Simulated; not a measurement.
Computed with DFT PBE, scalar-relativistic, plane waves, PAW. Cutoff 420 eV, Γ-centred 9×9×6 mesh (3-atom cell), Gaussian smearing of 0.02 eV, no spin polarisation.

Energies over the elements count from the elements' standard structures at the same level (F₂ as a molecule), with no fitted energy shifts.

Question: Suggest a trial structure for a trigonal wide-gap insulator made of Ca and F, with a gap near 6.6 eV, a formation energy near −3.79 eV/atom and about 19 Å³ per atom, in a cell of 3 atoms. Its symmetry should be P-3m1 (No. 164).

Answer: CaF₂, space group P-3m1 (No. 164). Ca is surrounded by 6 F at 2.29 Å; around F lie 3 Ca at 2.29 Å and 3 F at 2.83 Å.

```cif
data_structure
_symmetry_space_group_name_H-M 'P-3m1'
_symmetry_Int_Tables_number 164
_cell_length_a 3.6090
_cell_length_b 3.6090
_cell_length_c 5.0789
_cell_angle_alpha 90.000
_cell_angle_beta 90.000
_cell_angle_gamma 120.000
_cell_volume 57.29
loop_
_atom_site_label
_atom_site_type_symbol
_atom_site_symmetry_multiplicity
_atom_site_Wyckoff_symbol
_atom_site_fract_x
_atom_site_fract_y
_atom_site_fract_z
_atom_site_occupancy
Ca1 Ca 1 a 0.00000 0.00000 0.00000 1
F1 F 2 d 0.33333 0.66667 0.18856 1
```

The volume per atom is 19.1 Å³, the density is 2.3 g/cm³ and the energy over the elements is −3.788 eV/atom. The gap on the 9×9×6 mesh of the 3-atom cell is 6.58 eV.

The structure comes from a generated guess, relaxed at this level; another structure or a mixture of phases may lie lower. The answer needn't be unique; the calculation gave this one.

Weakly bound directions are ill-defined at this level, which has no dispersion term. Kohn–Sham gaps at this level usually fall short of measured ones. Symmetry constrained the relaxation, so the result can be a saddle point.

Wall times with 3 atoms in the input, where recorded: PBE single point, 1.5 s; PBE cell relaxation (2 runs), 12 to 39 s each. They ran on one thread of Arm Neoverse V2. Launch command: `dft run input.yaml --threads 1 --pin off --max-ram 2048MiB --backend cpu --events-out ev --progress --plain --runs-dir out`. The times give a sense of scale, and aren't a controlled comparison. The hosts were shared, and the program was a development build.
